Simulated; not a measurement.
# Charge transition levels of Cu started on a Si site in diamond Si

Supercell of 128 atoms (a = 15.366 Å, b = 15.366 Å, c = 15.366 Å, α = 60.00°, β = 60.00°, γ = 60.00°), the single k point (¼, ¼, ¼) without its symmetry partners, the program with PAW and plane waves, without spin–orbit coupling. Each charge state was relaxed with PBEsol; where several starts ran, each row takes the lowest. The valence top and gap of the host come from its small cell on a dense mesh, with the band extrema sought between the mesh points, lined up by the mean potential. Energies hold the monopole and alignment terms (assumed dielectric constant 11.7) and put the Fermi level at the host's valence top.

PBEsol (host gap 0.46 eV):

```
charge  energy less that of q = +1 (eV)  moment (μB)  nearest atoms to the placed atom or the middle of the vacant sites (Å)
    +1                            0.000          0.0                                      Si 2.24, Si 2.32, Si 2.32, Si 2.33
     0                            0.155          1.0                                      Si 2.24, Si 2.29, Si 2.31, Si 2.31
    −1                            0.604          2.0                                      Si 2.24, Si 2.28, Si 2.28, Si 2.29
```

Task: Where do the PBEsol transition levels lie? A level (q/q′) is [E(q′) − E(q)]/(q − q′).

Result: Among the charges computed, from the valence top: (+1/0) at 0.15 eV; (0/−1) at 0.45 eV.

A level within a few tenths of an eV of an edge may be shallow, or near the edge only because that functional's gap is too small. A cell of this size at one k point can't place a shallow carrier.

Taken at face value, the levels give substitutional Cu both donor and acceptor character, as is known from experiment, but both lie too close to a band edge to settle this. The first acceptor level is known to lie near mid-gap, whereas here it falls at the very top, probably because the functional places the conduction edge too low.

Cu has too few valence electrons to complete four bonds to Si. With its d shell essentially full, the active states are probably vacancy-like t2 orbitals of mainly Si dangling-bond character, with some Cu d admixture. The moments of 0.0, 1.0 and 2.0 μB fit a t2 set split into a filled singlet below a doublet that takes up the added electrons with parallel spins. One Si neighbour stays at 2.24 Å while the others move inwards, which would suit such a splitting. Its origin could be a Jahn–Teller distortion or the preferred axis imposed by the single k point. The known second acceptor level remains untested, since the doubly negative state was not computed.

Wall-clock times, where recorded: PBEsol single point (3 runs), 1.5 to 37 s each on 2 to 8 threads, plus one NVIDIA GB300 GPU for one of the runs; PBEsol relaxation (3 runs, 128 atoms), 8.2 to 29 s each on one NVIDIA GB200 or GB300 GPU, with 8 threads. They ran on 2 to 8 threads of Arm Neoverse V2 (where recorded), plus one NVIDIA GB200 or GB300 GPU for 4 of the runs. This isn't a like-for-like benchmark. Some machines were shared, and the program was a development build.
